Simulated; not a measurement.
Level of theory: DFT PBE, scalar-relativistic, plane waves, PAW. Settings: cutoff 420 eV, Γ-centred meshes spaced at most about 0.3 Å⁻¹, and about 0.25 Å⁻¹ or finer for metals (2π included), Gaussian smearing. No spin polarisation.

These are static total energies at zero pressure.

Compare these two cells of Si5Te, each relaxed at this level.

A.

Space group P-62m (No. 189). a = 6.112 Å, b = 6.112 Å, c = 3.390 Å, α = 90.00°, β = 90.00°, γ = 120.00°
```json
{"atom": "Si", "site": "2c", "symmetry": "-6..", "x": "0.6667", "y": "0.3333", "z": "0.0000"}
{"atom": "Si", "site": "3g", "symmetry": "m2m", "x": "0.3884", "y": "0.0000", "z": "0.5000"}
{"atom": "Te", "site": "1a", "symmetry": "-62m", "x": "0.0000", "y": "0.0000", "z": "0.0000"}
```

B.

Space group F-43m (No. 216). a = 7.490 Å, b = 7.490 Å, c = 7.490 Å, α = 90.00°, β = 90.00°, γ = 90.00°
```json
{"atom": "Si", "site": "4d", "symmetry": "-43m", "x": "0.2500", "y": "0.2500", "z": "0.7500"}
{"atom": "Si", "site": "16e", "symmetry": ".3m", "x": "0.1242", "y": "0.3758", "z": "0.1242"}
{"atom": "Te", "site": "4a", "symmetry": "-43m", "x": "0.0000", "y": "0.0000", "z": "0.0000"}
```

Task: Which form is favoured at zero pressure, and by what margin per atom?

Result: A is lower, by 238 meV/atom. A has space group P-62m (No. 189), 18.3 Å³/atom and no gap on its mesh; B has space group F-43m (No. 216), 17.5 Å³/atom and no gap. Counting Si atoms around Te (those within 1.25 times the shortest such distance or 1.15 times the sum of covalent radii, 1.27 where that leaves under three; a plus sign parts nearer from farther groups; the shortest distance is added where it exceeds 1.18 times the sum of covalent radii), A has Te 6+6 and B has Te 16 from 3.1 Å. A holds Si–Si bonds in all directions (shortest 2.54 Å); in B the shortest Si–Si distance is 2.63 Å, near bonding range too. The lower one is the more open, so pressure narrows the difference. Even the lower one lies +0.43 eV/atom against the reference forms of the elements (uncorrected), so neither is stable at this level. Both come from invented guesses.

Spin–orbit coupling, which can matter for Te, is left out. Cells relaxed within their symmetry can be saddle points.
